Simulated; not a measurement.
An ordered 4-atom cell of BiB₂P on the zincblende lattice (R3m), relaxed with r2SCAN. It is trigonal, R3m (No. 160); conventional cell a = 3.545 Å, c = 17.534 Å, 15.90 Å³ an atom. P has 4 B at 1.92–2.13 Å; Bi has 4 B at 2.25–2.39 Å and 6 Bi at 3.54 Å; B has 3 P at 2.13 Å and 1 Bi at 2.39 Å; B has 1 P at 1.92 Å and 3 Bi at 2.25 Å.

```
CELL_PARAMETERS angstrom
1.77232 1.02325 5.84457
-1.77232 1.02325 5.84457
0.00000 -2.04650 5.84457
ATOMIC_POSITIONS crystal
P 0.00284 0.00284 0.00284
Bi 0.49923 0.49923 0.49923
B 0.63582 0.63582 0.63582
B 0.11211 0.11211 0.11211
```

The questions ask for values computed with an electronic-structure code on this geometry. The calculation is non-magnetic, and the structure need not be a phase that has been made.

(1) What gap does r2SCAN give, and where are the band edges?

(2) What does PBE give for the gap (8×8×8 mesh)?

(3) What does PBE+SOC give for the gap (8×8×8 mesh)?

(4) Estimate the gap with HSE06 on 6×6×6.

(5) Roughly how does the cost of the PBE+SOC run (8×8×8) compare with r2SCAN's (8×8×8)?

(6) What do these levels agree on?

Results:

(1) The r2SCAN gap is indirect, 0.09 eV (Γ to F), below the direct gap of 0.76 eV at Γ.

(2) With PBE the valence top lies at Γ and the conduction bottom at F, 0.01 eV higher; the smallest vertical gap, at Γ, is 0.66 eV. (This is within a few times the smearing of 0.02 eV, so the filling near the edges can be smeared.) The gap differs by -0.08 eV from r2SCAN's.

(3) PBE+SOC gives no gap: the lowest nominally empty band dips 0.12 eV below the top of the last filled one (its bottom at F, the top at Γ), so the cell is a metal or semimetal at this level. Spin-orbit coupling itself accounts for -0.14 eV.

(4) HSE06 gives an indirect gap of 0.49 eV, from Γ to F; the least direct gap is 1.26 eV at Γ. The gap differs by +0.40 eV from r2SCAN's.

(5) About 2.3 times as much (70 core-seconds against 29 core-seconds, on 2 threads of Arm Neoverse V1, with other jobs on the host).

(6) The levels disagree on the kind of gap: indirect with PBE, r2SCAN, HSE06; no gap with PBE+SOC.

Only the levels marked +SOC include spin-orbit coupling.
